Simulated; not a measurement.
What DFT gives for RbCN

```
CELL_PARAMETERS angstrom
2.86771 2.70106 0.00000
2.86771 -2.70106 0.00000
-0.29915 0.00000 -3.87011
ATOMIC_POSITIONS crystal
C 0.42600 0.42600 0.63500
N 0.58300 0.58300 0.45600
Rb 0.00000 0.00000 0.00000
```

The numbers come from plane-wave PAW DFT: PBEsol, no spin polarisation, 420 eV, 7×7×7 Γ-centred k points, cold occupations (width 0.0828 eV). Nothing was relaxed.

**Forces.** The largest is on C1: 0.59 eV/Å, components (0.36, 0.00, 0.46). It makes 16° with the line to a nearest neighbour, N2 at 1.18 Å, pointing towards it.
**Electronic structure.** The gap is 4.49 eV, indirect (the least direct gap found is 5.43 eV).
**Stress.** The pressure is 1.4 GPa (compression positive), so with the atoms held at these fractions the cell would first expand. The principal stresses 1.1, 1.2, 2.1 GPa differ, so its shape would change too.
**Formation energy.** -0.17 eV an atom against the elements' usual phases (free molecules for gases, crystals otherwise, with no correction for O₂ or N₂), so it is bound against them; other compounds may still compete. Relaxing would lower it.

Origin: a known structure type with other elements, at an estimated volume, so it need not be a known compound.

Time and hardware: the run behind this (3 atoms in its input, 3 SCF iterations) needed 43 s on one thread (processor not recorded). The program was a development build.
